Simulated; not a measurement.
BaO₂: how much do the potentials matter?

BaO₂ in the CaC2 structure, relaxed with PBE; each set of potentials at its own relaxed cell, the first one printed.

```
Ba O
1.0
    -1.91799    1.91799    3.46129
     1.91799   -1.91799    3.46129
     1.91799    1.91799   -3.46129
Ba O
1 2
Direct
  0.00000 0.00000 0.00000
  0.39225 0.39225 0.00000
  0.60775 0.60775 0.00000
```

DFT; PBE; k mesh 6×6×6; fixed occupations; no spin. Phonons (linear response) are harmonic and in cm⁻¹; i marks an unstable mode. Zone-centre lists hold the optical modes without the non-analytic term.

Caveats: coarse k mesh.

The reference is the run on all-electron PAW datasets (no frozen core) at 940 eV and 16.98 Å³ an atom: top Γ mode (cm⁻¹) 876; lowest Γ mode (cm⁻¹) 131; mean ε∞ 3.53; mean Born charge of Ba (e) 2.88.

Question: The same calculation was made on the program generated PAW, the program hand-made PAW, JTH PAW, norm-conserving. How far do the results move?

Answer: 
```tsv
potentials	cutoff (eV)	volume (Å³/atom)	top Γ mode (cm⁻¹)	lowest Γ mode (cm⁻¹)	mean ε∞	mean Born charge of Ba (e)
The program generated PAW	420	16.98	875	131	3.53	2.88
The program hand-made PAW	930	16.98	876	131	3.52	2.88
JTH PAW	1380	17.29	872	130	3.51	2.85
Norm-conserving	1240	16.98	874	131	3.53	2.88
```

The largest move among the frequencies in the table is 3.7 cm⁻¹, in the top Γ mode on JTH PAW. Over all modes computed it is 5 cm⁻¹, on JTH PAW.
